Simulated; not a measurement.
# PaAs (rocksalt): the equilibrium volume

Aim: the volume at which the pressure of PaAs (rocksalt) vanishes. This structure was made by substitution into a known type, so it needn't be the compound's stable form.

Program: an electronic-structure code. Level of theory: DFT PBE, scalar-relativistic, plane waves, PAW. These are calculated values, not measurements.

2 further runs of the same task are left out: 2 that didn't finish.

## Step 1: Starting point

It takes space group Fm-3m (No. 225, cubic). Conventional cell: a = 6.363 Å, b = 6.363 Å, c = 6.363 Å, α = 90.00°, β = 90.00°, γ = 90.00°. Pa (site symmetry m-3m) has 6 As at 3.18 Å as nearest neighbours. Around As (site symmetry m-3m) lie 6 Pa at 3.18 Å.

Structure file:

```cif
data_structure
_symmetry_space_group_name_H-M 'P 1'
_symmetry_Int_Tables_number 1
_cell_length_a 4.4990
_cell_length_b 4.4990
_cell_length_c 4.4990
_cell_angle_alpha 60.000
_cell_angle_beta 60.000
_cell_angle_gamma 60.000
_cell_volume 64.39
loop_
_atom_site_label
_atom_site_type_symbol
_atom_site_fract_x
_atom_site_fract_y
_atom_site_fract_z
_atom_site_occupancy
Pa1 Pa 0.50000 0.50000 0.50000 1
As1 As 0.00000 0.00000 0.00000 1
```

The moments start at Pa 2.00 μB.

## Step 2: At the starting volume (PBE, 6×6×6 mesh)

The input, input.yaml:

```yaml
crystal:
  lattice:
    - [0.0, 3.1812971515, 3.1812971515]
    - [3.1812971515, 0.0, 3.1812971515]
    - [3.1812971515, 3.1812971515, 0.0]
  atoms:
    - { symbol: Pa, position: [0.5, 0.5, 0.5], spin: 2.0 }
    - { symbol: As, position: [0.0, 0.0, 0.0] }
basis:
  ecutwfc: 420
  ecutrho_ratio: 4
kpoints:
  mp_grid: { grid: [6, 6, 6] }
hamiltonian:
  xc: pbe
scf:
  occupations: { method: gaussian, width: 0.05 }
output:
  forces: true
  stress: true
  eigenvalues: true
  populations: true
magnetization:
  spin_polarized: true
```

On the command line:

```sh
$ dft run input.yaml --threads 2 --pin off --max-ram 3072MiB --backend cpu --events-out ev --progress --plain --runs-dir out
```

Standard output, cut to the lines that bear on the results:

```text
Warning: RAYON_NUM_THREADS=2 ignored (pool sized by the plan → 2); use --threads N
Pa: projections on atomic orbitals take those of the free atom [Xe 4f14 5d10] 5f2 6s2 6p6 6d1 7s2, of charge +0.00 (hamiltonian.pseudopotentials.projection_atoms); the dataset's partial waves leave at most 6.5e-5 of an orbital's norm unspanned inside its sphere
band count auto-derived: 24 (N_el = 28.0; filled up to band 14; 19 by the electrons, moments and atoms)
[...]
Pseudopotentials: kind: paw
Pseudopotential: Pa, paw, valence charge 13, recommended cutoff 420 eV (normal), Pa.paw
Pseudopotential: As, paw, valence charge 15, recommended cutoff 420 eV (normal), As.paw
Functional definition: PBE
[...]
Crystal: 2 atoms, lattice volume = 64.394 Å³
Basis set: ecut = 420 eV, 1243 PW (Γ), exchange–correlation on 64×64×64 points (8 copies of the dense FFT grid, shifted against one another)
Bands: 24, of which v1, the nominal top of the filled ones, is band 14 counted from 1 (13 counted from 0)
Symmetry: 48 space group operations
Space group: Fm-3m (ITA 225), of the structure as read, at distance tolerance 4.0e-5 Å
Magnetic group: BNS 225.116 (UNI 1618), of the structure as read, at distance tolerance 4.0e-5 Å
k-points: 16 of 216
[...]
Starting moments: Σ|m| = 2 μB on 1 of 2 sites
[...]
SCF iter   1: F=—  HF=-18505.238973 eV  |F-HF|=—  |Δ(HF+E_count)|=         —  Δρ=2.60e-2 (↑2.60e-2 ↓1.52e-2)  dr2=1.29e0  dr2_m=1.50e-1  M=1.088 μB ∫|m|=1.184 μB  β_m=0.30  ethr=3.10e-3  ⟨swp⟩=5.9  Hψ=3018  notcnv=0
[...]
spin=Collinear: Kerker preconditioning applied to the charge; magnetization (m = ρ↑ − ρ↓) channel mixes plain (no charge-response kernel on spin).
[...]
SCF iter  12: F=-18505.013554 eV  HF=-18505.013554 eV  |F-HF|=1.86e-10  |Δ(HF+E_count)|=   1.39e-8  Δρ=1.14e-6 (↑8.61e-7 ↓1.14e-6)  dr2=1.19e-9  dr2_m=3.45e-10  M=1.249 μB ∫|m|=1.355 μB  ethr=3.41e-11  ⟨swp⟩=6.9  Hψ=3082  notcnv=0
[...]
SCF converged after 12 iterations
Magnetization: 1.2490 μB (14.6245 up, 13.3755 down)
Absolute magnetization: 1.3536 μB (∫|ρ↑−ρ↓|, with the PAW one-centre terms)
Spin contamination: 0.0074 ħ² per cell (⟨S²⟩ above its minimum at these occupations)
Per-site moments (μB) at R_I (Å): [(1.0458345723924285, 1.31228507499375), (-0.05018970921912196, 1.31228507499375)]
Free energy (F): -18505.013554 eV
[...]
E sigma→0 (E₀):  -18505.006501 eV
Entropy (-TS):   -0.014105 eV (-7.052 meV/atom)
Fermi energy:    10.869241 eV
[...]
--- Forces (eV/Å), atoms counted from 1 ---
  atom   1  Pa     0.00000000    -0.00000000    -0.00000000
  atom   2  As    -0.00000000     0.00000000     0.00000000
[...]
--- Stress (GPa, compression-positive) ---
      -15.534598      -0.000000      -0.000000
       -0.000000     -15.534598       0.000000
       -0.000000      -0.000000     -15.534598
  P = ⅓ Tr σ = -15.5346 GPa (-155.346 kbar)
--- Band table (eV; the first three rows and the last of 32) ---
[... band rows left out ...]
[...]
--- Löwdin populations: 2 sites ---
  site symbol       q [e]    m [muB]
     0     Pa     12.7487     1.3345
     1     As     15.2082    -0.0938
  spilling = 0.001540 (of n_electrons = 28.000000)
```

Wall time 3.1 s (2 threads of Arm Neoverse V1, shared host); peak memory 0.36 GiB.

Read off: volume 32.197 Å³/atom, pressure -15.53 GPa, metallic, moments in the atoms' spheres Pa 1.05; As -0.05 μB.

## Step 3: Stepping to 30.587 Å³/atom (PBE, 6×6×6 mesh)

The input, input.yaml:

```yaml
crystal:
  lattice:
    - [0.0, 3.1273664422, 3.1273664422]
    - [3.1273664422, 0.0, 3.1273664422]
    - [3.1273664422, 3.1273664422, 0.0]
  atoms:
    - { symbol: Pa, position: [0.5, 0.5, 0.5], spin: 1.15 }
    - { symbol: As, position: [0.0, 0.0, 0.0] }
basis:
  ecutwfc: 420
  ecutrho_ratio: 4
kpoints:
  mp_grid: { grid: [6, 6, 6] }
hamiltonian:
  xc: pbe
scf:
  occupations: { method: gaussian, width: 0.05 }
output:
  forces: true
  stress: true
  eigenvalues: true
  populations: true
magnetization:
  spin_polarized: true
```

On the command line:

```sh
$ dft run input.yaml --threads 2 --pin off --max-ram 3072MiB --backend cpu --events-out ev --progress --plain --runs-dir out
```

Standard output, cut to the lines that bear on the results:

```text
Warning: where an SCF of this run starts from atoms to list the orders of its open shells, Pa (site 0, from 0) starts with 1.24 μB on its 5f shell, in the place of the 1.15 μB that the deck gives it: an open f shell starts with all that it can hold by Hund's first rule. To start from [...]
Warning: RAYON_NUM_THREADS=2 ignored (pool sized by the plan → 2); use --threads N
Pa: projections on atomic orbitals take those of the free atom [Xe 4f14 5d10] 5f2 6s2 6p6 6d1 7s2, of charge +0.00 (hamiltonian.pseudopotentials.projection_atoms); the dataset's partial waves leave at most 6.5e-5 of an orbital's norm unspanned inside its sphere
band count auto-derived: 24 (N_el = 28.0; filled up to band 14; 19 by the electrons, moments and atoms)
[...]
Pseudopotentials: kind: paw
Pseudopotential: Pa, paw, valence charge 13, recommended cutoff 420 eV (normal), Pa.paw
Pseudopotential: As, paw, valence charge 15, recommended cutoff 420 eV (normal), As.paw
Functional definition: PBE
[...]
Crystal: 2 atoms, lattice volume = 61.174 Å³
[...]
SCF converged after 14 iterations
Magnetization: 0.1899 μB (14.0949 up, 13.9051 down)
Absolute magnetization: 0.2046 μB (∫|ρ↑−ρ↓|, with the PAW one-centre terms)
Spin contamination: 0.0004 ħ² per cell (⟨S²⟩ above its minimum at these occupations)
Per-site moments (μB) at R_I (Å): [(0.16024609856314262, 1.2900386574075), (-0.007032167563354017, 1.2900386574075)]
Free energy (F): -18505.317931 eV
[...]
E sigma→0 (E₀):  -18505.315240 eV
Entropy (-TS):   -0.005382 eV (-2.691 meV/atom)
Fermi energy:    11.557746 eV
[...]
--- Forces (eV/Å), atoms counted from 1 ---
  atom   1  Pa     0.00000000     0.00000000     0.00000000
  atom   2  As    -0.00000000     0.00000000     0.00000000
[...]
--- Stress (GPa, compression-positive) ---
      -15.517919       0.000000       0.000000
        0.000000     -15.517919      -0.000000
        0.000000      -0.000000     -15.517919
  P = ⅓ Tr σ = -15.5179 GPa (-155.179 kbar)
--- Band table (eV; the first three rows and the last of 32) ---
[... band rows left out ...]
[...]
--- Löwdin populations: 2 sites ---
  site symbol       q [e]    m [muB]
     0     Pa     12.8343     0.2027
     1     As     15.1215    -0.0143
  spilling = 0.001578 (of n_electrons = 28.000000)
```

It took 3.4 s on 2 threads of Arm Neoverse V1, shared host; peak memory 0.37 GiB.

Result: volume 30.587 Å³/atom, pressure -15.52 GPa, metallic, moments in the atoms' spheres Pa 0.16 μB.

## Step 4: Stepping to 29.058 Å³/atom (PBE, 6×6×6 mesh)

The input, input.yaml:

```yaml
crystal:
  lattice:
    - [0.0, 3.0743499893, 3.0743499893]
    - [3.0743499893, 0.0, 3.0743499893]
    - [3.0743499893, 3.0743499893, 0.0]
  atoms:
    - { symbol: Pa, position: [0.5, 0.5, 0.5], spin: 0.18 }
    - { symbol: As, position: [0.0, 0.0, 0.0] }
basis:
  ecutwfc: 420
  ecutrho_ratio: 4
kpoints:
  mp_grid: { grid: [6, 6, 6] }
hamiltonian:
  xc: pbe
scf:
  occupations: { method: gaussian, width: 0.05 }
output:
  forces: true
  stress: true
  eigenvalues: true
  populations: true
magnetization:
  spin_polarized: true
```

On the command line:

```sh
$ dft run input.yaml --threads 2 --pin off --max-ram 3072MiB --backend cpu --events-out ev --progress --plain --runs-dir out
```

Standard output, cut to the lines that bear on the results:

```text
Warning: where an SCF of this run starts from atoms to list the orders of its open shells, Pa (site 0, from 0) starts with 1.24 μB on its 5f shell, in the place of the 0.18 μB that the deck gives it: an open f shell starts with all that it can hold by Hund's first rule. To start from [...]
Warning: RAYON_NUM_THREADS=2 ignored (pool sized by the plan → 2); use --threads N
Pa: projections on atomic orbitals take those of the free atom [Xe 4f14 5d10] 5f2 6s2 6p6 6d1 7s2, of charge +0.00 (hamiltonian.pseudopotentials.projection_atoms); the dataset's partial waves leave at most 6.5e-5 of an orbital's norm unspanned inside its sphere
band count auto-derived: 24 (N_el = 28.0; filled up to band 14; 19 by the electrons, moments and atoms)
[...]
Pseudopotentials: kind: paw
Pseudopotential: Pa, paw, valence charge 13, recommended cutoff 420 eV (normal), Pa.paw
Pseudopotential: As, paw, valence charge 15, recommended cutoff 420 eV (normal), As.paw
Functional definition: PBE
[...]
Crystal: 2 atoms, lattice volume = 58.115 Å³
[...]
SCF converged after 11 iterations
Magnetization: 0.1720 μB (14.0860 up, 13.9140 down)
Absolute magnetization: 0.1833 μB (∫|ρ↑−ρ↓|, with the PAW one-centre terms)
Spin contamination: 0.0002 ħ² per cell (⟨S²⟩ above its minimum at these occupations)
Per-site moments (μB) at R_I (Å): [(0.14020539420755135, 1.26816937058625), (-0.005210003591107937, 1.26816937058625)]
Free energy (F): -18505.597467 eV
[...]
E sigma→0 (E₀):  -18505.594706 eV
Entropy (-TS):   -0.005522 eV (-2.761 meV/atom)
Fermi energy:    12.283985 eV
[...]
--- Forces (eV/Å), atoms counted from 1 ---
  atom   1  Pa     0.00000000    -0.00000000    -0.00000000
  atom   2  As    -0.00000000     0.00000000     0.00000000
[...]
--- Stress (GPa, compression-positive) ---
      -13.636071       0.000000       0.000000
        0.000000     -13.636071      -0.000000
        0.000000      -0.000000     -13.636071
  P = ⅓ Tr σ = -13.6361 GPa (-136.361 kbar)
--- Band table (eV; the first three rows and the last of 32) ---
[... band rows left out ...]
[...]
--- Löwdin populations: 2 sites ---
  site symbol       q [e]    m [muB]
     0     Pa     12.8960     0.1824
     1     As     15.0603    -0.0119
  spilling = 0.001564 (of n_electrons = 28.000000)
```

Run time: 2.6 s. Hardware: 2 threads of Arm Neoverse V1, shared host; peak memory 0.35 GiB.

In short: volume 29.058 Å³/atom, pressure -13.64 GPa, no gap, moments in the atoms' spheres Pa 0.14 μB.

## Step 5: Next volume: 27.605 Å³/atom (PBE, 6×6×6 mesh)

The input, input.yaml:

```yaml
crystal:
  lattice:
    - [0.0, 3.022232294, 3.022232294]
    - [3.022232294, 0.0, 3.022232294]
    - [3.022232294, 3.022232294, 0.0]
  atoms:
    - { symbol: Pa, position: [0.5, 0.5, 0.5], spin: 0.15 }
    - { symbol: As, position: [0.0, 0.0, 0.0] }
basis:
  ecutwfc: 420
  ecutrho_ratio: 4
kpoints:
  mp_grid: { grid: [6, 6, 6] }
hamiltonian:
  xc: pbe
scf:
  occupations: { method: gaussian, width: 0.05 }
output:
  forces: true
  stress: true
  eigenvalues: true
  populations: true
magnetization:
  spin_polarized: true
```

On the command line:

```sh
$ dft run input.yaml --threads 2 --pin off --max-ram 3072MiB --backend cpu --events-out ev --progress --plain --runs-dir out
```

Standard output, cut to the lines that bear on the results:

```text
Warning: where an SCF of this run starts from atoms to list the orders of its open shells, Pa (site 0, from 0) starts with 1.24 μB on its 5f shell, in the place of the 0.15 μB that the deck gives it: an open f shell starts with all that it can hold by Hund's first rule. To start from [...]
Warning: RAYON_NUM_THREADS=2 ignored (pool sized by the plan → 2); use --threads N
Pa: projections on atomic orbitals take those of the free atom [Xe 4f14 5d10] 5f2 6s2 6p6 6d1 7s2, of charge +0.00 (hamiltonian.pseudopotentials.projection_atoms); the dataset's partial waves leave at most 6.5e-5 of an orbital's norm unspanned inside its sphere
band count auto-derived: 24 (N_el = 28.0; filled up to band 14; 19 by the electrons, moments and atoms)
[...]
Pseudopotentials: kind: paw
Pseudopotential: Pa, paw, valence charge 13, recommended cutoff 420 eV (normal), Pa.paw
Pseudopotential: As, paw, valence charge 15, recommended cutoff 420 eV (normal), As.paw
Functional definition: PBE
[...]
Crystal: 2 atoms, lattice volume = 55.209 Å³
[...]
SCF converged after 12 iterations
Magnetization: 0.1393 μB (14.0697 up, 13.9303 down)
Absolute magnetization: 0.1469 μB (∫|ρ↑−ρ↓|, with the PAW one-centre terms)
Spin contamination: 0.0001 ħ² per cell (⟨S²⟩ above its minimum at these occupations)
Per-site moments (μB) at R_I (Å): [(0.10961426171322207, 1.2466708212750002), (-0.003231448161682689, 1.2466708212750002)]
Free energy (F): -18505.822333 eV
[...]
E sigma→0 (E₀):  -18505.819386 eV
Entropy (-TS):   -0.005893 eV (-2.947 meV/atom)
Fermi energy:    13.043279 eV
[...]
--- Forces (eV/Å), atoms counted from 1 ---
  atom   1  Pa     0.00000000    -0.00000000     0.00000000
  atom   2  As    -0.00000000     0.00000000    -0.00000000
[...]
--- Stress (GPa, compression-positive) ---
      -11.002195      -0.000000       0.000000
       -0.000000     -11.002195      -0.000000
       -0.000000       0.000000     -11.002195
  P = ⅓ Tr σ = -11.0022 GPa (-110.022 kbar)
--- Band table (eV; the first three rows and the last of 32) ---
[... band rows left out ...]
[...]
--- Löwdin populations: 2 sites ---
  site symbol       q [e]    m [muB]
     0     Pa     12.9591     0.1468
     1     As     14.9972    -0.0087
  spilling = 0.001560 (of n_electrons = 28.000000)
```

Run time: 2.7 s. Hardware: 2 threads of Arm Neoverse V1, shared host; peak memory 0.35 GiB.

This gives: volume 27.605 Å³/atom, pressure -11.00 GPa, no gap, moments in the atoms' spheres Pa 0.11 μB.

## Step 6: Next volume: 26.224 Å³/atom (PBE, 6×6×6 mesh)

The input, input.yaml:

```yaml
crystal:
  lattice:
    - [0.0, 2.9709981201, 2.9709981201]
    - [2.9709981201, 0.0, 2.9709981201]
    - [2.9709981201, 2.9709981201, 0.0]
  atoms:
    - { symbol: Pa, position: [0.5, 0.5, 0.5], spin: 0.12 }
    - { symbol: As, position: [0.0, 0.0, 0.0] }
basis:
  ecutwfc: 420
  ecutrho_ratio: 4
kpoints:
  mp_grid: { grid: [6, 6, 6] }
hamiltonian:
  xc: pbe
scf:
  occupations: { method: gaussian, width: 0.05 }
output:
  forces: true
  stress: true
  eigenvalues: true
  populations: true
magnetization:
  spin_polarized: true
```

On the command line:

```sh
$ dft run input.yaml --threads 2 --pin off --max-ram 3072MiB --backend cpu --events-out ev --progress --plain --runs-dir out
```

Standard output, cut to the lines that bear on the results:

```text
Warning: where an SCF of this run starts from atoms to list the orders of its open shells, Pa (site 0, from 0) starts with 1.24 μB on its 5f shell, in the place of the 0.12 μB that the deck gives it: an open f shell starts with all that it can hold by Hund's first rule. To start from [...]
Warning: RAYON_NUM_THREADS=2 ignored (pool sized by the plan → 2); use --threads N
Pa: projections on atomic orbitals take those of the free atom [Xe 4f14 5d10] 5f2 6s2 6p6 6d1 7s2, of charge +0.00 (hamiltonian.pseudopotentials.projection_atoms); the dataset's partial waves leave at most 6.5e-5 of an orbital's norm unspanned inside its sphere
band count auto-derived: 24 (N_el = 28.0; filled up to band 14; 19 by the electrons, moments and atoms)
[...]
Pseudopotentials: kind: paw
Pseudopotential: Pa, paw, valence charge 13, recommended cutoff 420 eV (normal), Pa.paw
Pseudopotential: As, paw, valence charge 15, recommended cutoff 420 eV (normal), As.paw
Functional definition: PBE
[...]
Crystal: 2 atoms, lattice volume = 52.449 Å³
Basis set: ecut = 420 eV, 965 PW (Γ), exchange–correlation on 60×60×60 points (8 copies of the dense FFT grid, shifted against one another)
[...]
WARN: the starting moments were not kept: the SCF closed with an absolute magnetisation of 1.9e-4 μB, where they sum to 0.12 μB in size (1 site). That is at most 0.1 of that sum. Measured as dr2_m measures the in/out step, that magnetisation stands 1.1e-8 eV from none, at or under the [...]
SCF converged after 17 iterations
Magnetization: 0.0002 μB (14.0001 up, 13.9999 down)
Absolute magnetization: 0.0002 μB (∫|ρ↑−ρ↓|, with the PAW one-centre terms)
Spin contamination: 0.0000 ħ² per cell (⟨S²⟩ above its minimum at these occupations)
Per-site moments (μB) at R_I (Å): [(0.00014006289645434746, 1.22553672454125), (-3.019723553376491e-6, 1.22553672454125)]
Free energy (F): -18505.983119 eV
[...]
E sigma→0 (E₀):  -18505.979933 eV
Entropy (-TS):   -0.006374 eV (-3.187 meV/atom)
Fermi energy:    13.835307 eV
[...]
--- Forces (eV/Å), atoms counted from 1 ---
  atom   1  Pa     0.00000000    -0.00000000     0.00000000
  atom   2  As    -0.00000000     0.00000000    -0.00000000
[...]
--- Stress (GPa, compression-positive) ---
       -7.467348      -0.000000      -0.000000
       -0.000000      -7.467348       0.000000
        0.000000      -0.000000      -7.467348
  P = ⅓ Tr σ = -7.4673 GPa (-74.673 kbar)
--- Band table (eV; the first three rows and the last of 32) ---
[... band rows left out ...]
[...]
--- Löwdin populations: 2 sites ---
  site symbol       q [e]    m [muB]
     0     Pa     13.0240     0.0002
     1     As     14.9323    -0.0000
  spilling = 0.001561 (of n_electrons = 28.000000)
```

It took 3.5 s on 2 threads of Arm Neoverse V1, shared host; peak memory 0.36 GiB.

This gives: volume 26.224 Å³/atom, pressure -7.47 GPa, no gap, no moment left.

## Step 7: Next volume: 24.913 Å³/atom (PBE, 6×6×6 mesh)

The input, input.yaml:

```yaml
crystal:
  lattice:
    - [0.0, 2.9206324898, 2.9206324898]
    - [2.9206324898, 0.0, 2.9206324898]
    - [2.9206324898, 2.9206324898, 0.0]
  atoms:
    - { symbol: Pa, position: [0.5, 0.5, 0.5], spin: 0.05 }
    - { symbol: As, position: [0.0, 0.0, 0.0] }
basis:
  ecutwfc: 420
  ecutrho_ratio: 4
kpoints:
  mp_grid: { grid: [6, 6, 6] }
hamiltonian:
  xc: pbe
scf:
  occupations: { method: gaussian, width: 0.05 }
output:
  forces: true
  stress: true
  eigenvalues: true
  populations: true
magnetization:
  spin_polarized: true
```

On the command line:

```sh
$ dft run input.yaml --threads 2 --pin off --max-ram 3072MiB --backend cpu --events-out ev --progress --plain --runs-dir out
```

Standard output, cut to the lines that bear on the results:

```text
Warning: where an SCF of this run starts from atoms to list the orders of its open shells, Pa (site 0, from 0) starts with 1.24 μB on its 5f shell, in the place of the 0.05 μB that the deck gives it: an open f shell starts with all that it can hold by Hund's first rule. To start from [...]
Warning: RAYON_NUM_THREADS=2 ignored (pool sized by the plan → 2); use --threads N
Pa: projections on atomic orbitals take those of the free atom [Xe 4f14 5d10] 5f2 6s2 6p6 6d1 7s2, of charge +0.00 (hamiltonian.pseudopotentials.projection_atoms); the dataset's partial waves leave at most 6.5e-5 of an orbital's norm unspanned inside its sphere
band count auto-derived: 24 (N_el = 28.0; filled up to band 14; 19 by the electrons, moments and atoms)
[...]
Pseudopotentials: kind: paw
Pseudopotential: Pa, paw, valence charge 13, recommended cutoff 420 eV (normal), Pa.paw
Pseudopotential: As, paw, valence charge 15, recommended cutoff 420 eV (normal), As.paw
Functional definition: PBE
[...]
Crystal: 2 atoms, lattice volume = 49.827 Å³
Basis set: ecut = 420 eV, 941 PW (Γ), exchange–correlation on 60×60×60 points (8 copies of the dense FFT grid, shifted against one another)
[...]
WARN: the starting moments were not kept: the SCF closed with an absolute magnetisation of 5.7e-5 μB, where they sum to 0.05 μB in size (1 site). That is at most 0.1 of that sum. Measured as dr2_m measures the in/out step, that magnetisation stands 9.4e-10 eV from none, at or under the [...]
SCF converged after 12 iterations
Magnetization: 0.0001 μB (14.0000 up, 14.0000 down)
Absolute magnetization: 0.0001 μB (∫|ρ↑−ρ↓|, with the PAW one-centre terms)
Spin contamination: 0.0000 ħ² per cell (⟨S²⟩ above its minimum at these occupations)
Per-site moments (μB) at R_I (Å): [(4.0471212010320215e-5, 1.2047609020425), (-6.451593180357864e-7, 1.2047609020425)]
Free energy (F): -18506.069389 eV
[...]
E sigma→0 (E₀):  -18506.066386 eV
Entropy (-TS):   -0.006006 eV (-3.003 meV/atom)
Fermi energy:    14.667892 eV
[...]
--- Forces (eV/Å), atoms counted from 1 ---
  atom   1  Pa     0.00000000    -0.00000000     0.00000000
  atom   2  As    -0.00000000     0.00000000     0.00000000
[...]
--- Stress (GPa, compression-positive) ---
       -2.835193      -0.000000      -0.000000
        0.000000      -2.835193       0.000000
       -0.000000      -0.000000      -2.835193
  P = ⅓ Tr σ = -2.8352 GPa (-28.352 kbar)
--- Band table (eV; the first three rows and the last of 32) ---
[... band rows left out ...]
[...]
--- Löwdin populations: 2 sites ---
  site symbol       q [e]    m [muB]
     0     Pa     13.0897     0.0001
     1     As     14.8660    -0.0000
  spilling = 0.001582 (of n_electrons = 28.000000)
```

It took 2.6 s on 2 threads of Arm Neoverse V1, shared host; peak memory 0.33 GiB.

Result: volume 24.913 Å³/atom, pressure -2.84 GPa, a metal on this mesh, no moment left.

[end of part 1 of 2]
